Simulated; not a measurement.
Input

```yaml
crystal:
  lattice:
    - [14.0, 0.0, 0.0]
    - [0.0, 14.4, 0.0]
    - [0.0, 0.0, 14.8]
  atoms:
    - { symbol: Ru, position: [0.5, 0.5, 0.5], spin: 6.0 }
  symmetry: { detect: false, time_reversal: true }
hamiltonian:
  xc: r2scan
  pseudopotentials:
    kind: paw
    paw:
      Ru: "pseudopotentials/Ru.paw"
basis:
  ecutwfc: 500
  fft_grid_basis: typed
kpoints:
  mp_grid: { grid: [1, 1, 1], shift: [0, 0, 0] }
magnetization:
  spin_polarized: true
scf:
  occupations: { method: fermi_dirac, width: 0.01 }
```

Output

```
Warning: where an SCF of this run starts from atoms to list the orders of its open shells, Ru (site 0, from 0) starts with 3.00 μB on its 4d shell and 1.00 μB on its 5s shell, in the place of the 6.00 μB that the deck gives it: its open shells can hold no more by Hund's first rule. To start from spheres of the given moment, type scf.initial_density.shell_occupations: []
Engine: dft, aarch64-unknown-linux-gnu
Pseudopotentials: kind: paw
Pseudopotential: Ru, paw, valence charge 16, recommended cutoff 500 eV (meta_gga) 
Functional definition: r2SCAN
  parameter k0 = 0.174
  parameter k1 = 0.065
  parameter a1 = 4.9479
  exchange = r2scan_x(k0 = k0, k1 = k1, a1 = a1)
  correlation = r2scan_c
Crystal: 1 atoms, lattice volume = 2983.680 Å³
Basis set: ecut = 500 eV, 75747 PW (Γ), exchange–correlation on 432×432×432 points (64 copies of the dense FFT grid, shifted against one another)
Bands: 15, of which v1, the nominal top of the filled ones, is band 8 counted from 1 (7 counted from 0)
Symmetry: 1 space group operations
k-points: 1
Non-local potential: Ru, projectors of the file, l = 0: 3, l = 1: 2, l = 2: 2, l = 3: 1
PAW form: soft (Blöchl's): semilocal exchange-correlation on the pseudo side does not see the compensation charge
PAW frozen core: Ru, regenerated for the run's functional (the file was generated under x = pbe(κ = 0.804, μ = 0.2195149727645171), c = pbe(β = 0.06672455060314922))
PAW one-centre angular grid: Ru, 590 points (default); XC on 160 Gauss nodes
Initial density: superposition of atomic densities (neutral atoms: chi_scale 0, normalization atom)
Starting moments: Σ|m| = 6 μB on 1 of 1 site
Initial wavefunctions: pseudopotential atomic-orbital guess
Functional: x = r2scan, c = r2scan; τ floored in thin density (d = 2e-4 eV/Å³)
iter 1 solved again at ethr=1.44e-4 eV; its pass at ethr=3.10e-3 eV (dr2=2.30e-2 eV) is discarded
SCF iter   1: F=—  HF=-5883.393551 eV  |F-HF|=—  |Δ(HF+E_count)|=         —  Δρ=8.35e-3 (↑5.64e-4 ↓8.35e-3)  dr2=4.22e-1  dr2_τ=3.14e-2  dr2_m=4.79e-1  M=4.000 μB ∫|m|=4.008 μB  β_m=1.00  ethr=1.44e-4  ⟨swp⟩=2.0  Hψ=263  notcnv=0
Mixer restart at iter 1: flushing history
eigensolver tolerance schedule calibrated: the retry pair's looser diagonalisation under-reported the residual by θ = 0.95 (0.71/decade); ethr = c·dr2/N_el runs at the constant in force after the calibration composes with the one it found (an armed cap, an earlier calibration), c = 2.0e-3
spin=Collinear: Resta preconditioning applied to the charge; magnetization (m = ρ↑ − ρ↓) channel mixes plain (no charge-response kernel on spin).
SCF iter   2: F=—  HF=-5884.317551 eV  |F-HF|=—  |Δ(HF+E_count)|=   9.24e-1  Δρ=3.39e-3 (↑2.34e-3 ↓3.39e-3)  dr2=1.97e-1  dr2_τ=3.36e-3  dr2_m=8.48e-3  M=4.000 μB ∫|m|=4.014 μB  β_m=1.00  ethr=5.25e-5  ⟨swp⟩=4.0  Hψ=96  notcnv=0  κ⁻¹=1.0e0(r=1)
SCF iter   3: F=—  HF=-5884.590978 eV  |F-HF|=—  |Δ(HF+E_count)|=         —  Δρ=1.80e-3 (↑1.80e-3 ↓1.65e-3)  dr2=7.28e-2  dr2_τ=1.28e-3  dr2_m=1.95e-4  M=4.000 μB ∫|m|=4.016 μB  β_m=1.00  ethr=2.45e-5  ⟨swp⟩=5.0  Hψ=92  notcnv=0  defer=1  κ⁻¹=1.0e0(r=1)
SCF iter   4: F=—  HF=-5884.408908 eV  |F-HF|=—  |Δ(HF+E_count)|=   1.82e-1  Δρ=1.12e-4 (↑1.06e-4 ↓1.12e-4)  dr2=3.83e-4  dr2_τ=1.95e-5  dr2_m=1.68e-4  M=4.000 μB ∫|m|=4.016 μB  β_m=1.00  ethr=6.22e-6  ⟨swp⟩=8.5  Hψ=128  notcnv=0  defer=1  κ⁻¹=1.0e0(r=1)
SCF iter   5: F=—  HF=-5884.409158 eV  |F-HF|=—  |Δ(HF+E_count)|=   2.50e-4  Δρ=4.65e-5 (↑4.30e-5 ↓4.65e-5)  dr2=1.26e-4  dr2_τ=6.54e-6  dr2_m=2.72e-6  M=4.000 μB ∫|m|=4.015 μB  β_m=1.00  ethr=4.76e-8  ⟨swp⟩=3.5  Hψ=98  notcnv=0  defer=2  κ⁻¹=5.4e-4(r=2)
SCF iter   6: F=—  HF=-5884.409232 eV  |F-HF|=—  |Δ(HF+E_count)|=   7.39e-5  Δρ=2.58e-5 (↑2.58e-5 ↓2.56e-5)  dr2=4.71e-5  dr2_τ=2.01e-6  dr2_m=2.91e-8  M=4.000 μB ∫|m|=4.015 μB  β_m=1.00  ethr=1.57e-8  ⟨swp⟩=4.5  Hψ=85  notcnv=0  defer=2  κ⁻¹=3.7e-5(r=3)
SCF iter   7: F=—  HF=-5884.409380 eV  |F-HF|=—  |Δ(HF+E_count)|=   1.48e-4  Δρ=1.03e-5 (↑1.03e-5 ↓9.97e-6)  dr2=5.79e-6  dr2_τ=2.52e-7  dr2_m=9.55e-8  M=4.000 μB ∫|m|=4.015 μB  β_m=1.00  ethr=5.86e-9  ⟨swp⟩=6.5  Hψ=102  notcnv=0  defer=2  κ⁻¹=7.7e-6(r=4)
SCF iter   8: F=—  HF=-5884.409404 eV  |F-HF|=—  |Δ(HF+E_count)|=   2.38e-5  Δρ=4.01e-6 (↑4.01e-6 ↓3.78e-6)  dr2=4.22e-7  dr2_τ=2.10e-8  dr2_m=4.25e-9  M=4.000 μB ∫|m|=4.015 μB  β_m=1.00  ethr=7.21e-10  ⟨swp⟩=5.0  Hψ=90  notcnv=0  defer=2  κ⁻¹=3.8e-7(r=5)
SCF iter   9: F=—  HF=-5884.409409 eV  |F-HF|=—  |Δ(HF+E_count)|=   4.66e-6  Δρ=1.84e-6 (↑1.84e-6 ↓1.82e-6)  dr2=1.01e-7  dr2_τ=5.19e-9  dr2_m=1.06e-9  M=4.000 μB ∫|m|=4.015 μB  β_m=1.00  ethr=5.26e-11  ⟨swp⟩=3.5  Hψ=79  notcnv=0  defer=2  κ⁻¹=1.2e-7(r=6)
SCF iter  10: F=—  HF=-5884.409412 eV  |F-HF|=—  |Δ(HF+E_count)|=   2.92e-6  Δρ=4.71e-7 (↑3.25e-7 ↓4.71e-7)  dr2=5.59e-9  dr2_τ=1.87e-10  dr2_m=3.86e-10  M=4.000 μB ∫|m|=4.015 μB  β_m=1.00  ethr=1.26e-11  ⟨swp⟩=4.0  Hψ=80  notcnv=0  defer=2  κ⁻¹=9.2e-9(r=7)
SCF iter  11: F=-5884.409412 eV  HF=-5884.409412 eV  |F-HF|=4.97e-8  |Δ(HF+E_count)|=   2.17e-7  Δρ=3.53e-7 (↑2.54e-7 ↓3.53e-7)  dr2=2.73e-9  dr2_τ=9.07e-11  dr2_m=1.15e-10  M=4.000 μB ∫|m|=4.015 μB  ethr=1.00e-12  ⟨swp⟩=1.0  Hψ=111  notcnv=0
SCF 1 converged in 11 iterations: F = -5884.409412 eV  dr2 = 2.73e-9
iteration 11: the least curvature of the free energy that was read at this close is 0.002 (0.097 in the run's own bands): near zero (its residual is 0.004), and the free energy falls along no way that was tried (none was if the reading's last walks met no value under 0.05)
this state was not tested for a lower state beside it, because the mixer in use, unlike msr1, does not test its closes by its own steps (another_mixer; see scf.mixing.algorithm and scf.lower_state_search)
SCF converged after 11 iterations
Magnetization: 4.0000 μB (10.0000 up, 6.0000 down)
Absolute magnetization: 4.0129 μB (∫|ρ↑−ρ↓|, with the PAW one-centre terms)
Spin contamination: 0.0027 ħ² per cell (⟨S²⟩ above its minimum at these occupations)
Per-site moments (μB) at R_I (Å): [(3.9999663948083986, 5.775)]
Free energy (F): -5884.409412 eV
Harris-Foulkes:  -5884.409412 eV  (|F-HF|=4.97e-8)
Internal energy: -5884.409412 eV  (E = F + TS)
E sigma→0 (E₀):  -5884.409412 eV
Fermi energy:    -3.323943 eV
--- Per-component energies (eV) ---
  E_band       = -481.933726
  E_kinetic    = 514.226715
  E_local      = -4578.323467  (includes V_loc(G=0)·N_el)
  E_nonlocal   = 353.193566
  E_hartree    = 1852.442678
  E_xc         = -178.793162
  E_vxc        = -260.222403  (∫ρ·V_xc dr)
  E_paw        = -3483.871235  (= ΣΔE_a)
  E_vpaw       = -235.705140  (= ΣTr[D̂ρ^β])
  E_aug_tail   = 0.000092  (compensation charges beyond the density's cutoff)
  E_vtau       = 20.011404  (kinetic-family band-sum trace: ∫τ·v_τ [+ j·A + Jᵃ·Aᵃ] dr)
  E_ewald      = -362.973644
  E_core_change = -0.310956  (= ΣΔE_core)
  E_smearing   = -0.000000  (= −TS)
  E_closure    = -0.000000  (closes the sum)
  Σ components = -5884.409412   (vs F -5884.409412, Δ=0.00e0)
--- Band table (eV) ---
  k-point 0 ↑: bands = ["-79.1436", "-48.5388", "-48.5388", "-48.5388", "-6.5153", "-6.5153", "-6.5153", "-5.4989", "-5.4989", "-4.8214", "-0.7792", "-0.7783", "-0.7771", "0.1463", "0.7848"]
  k-point 0 ↓: bands = ["-76.4866", "-45.6521", "-45.6521", "-45.6521", "-4.1830", "-4.1829", "-2.4719", "-2.3351", "-2.3351", "-2.3351", "0.1865", "0.4933", "0.5089", "0.5281", "0.8124"]
```

Command:

```sh
dft run input.yaml --threads 4 --pin off --max-ram 8192MiB --backend cpu --events-out ev --progress --plain --runs-dir out
```

On 4 threads of Arm Neoverse V1 (shared host) this took about 740 s of wall time and 2900 s of CPU time, with 5.7 GiB at the peak.
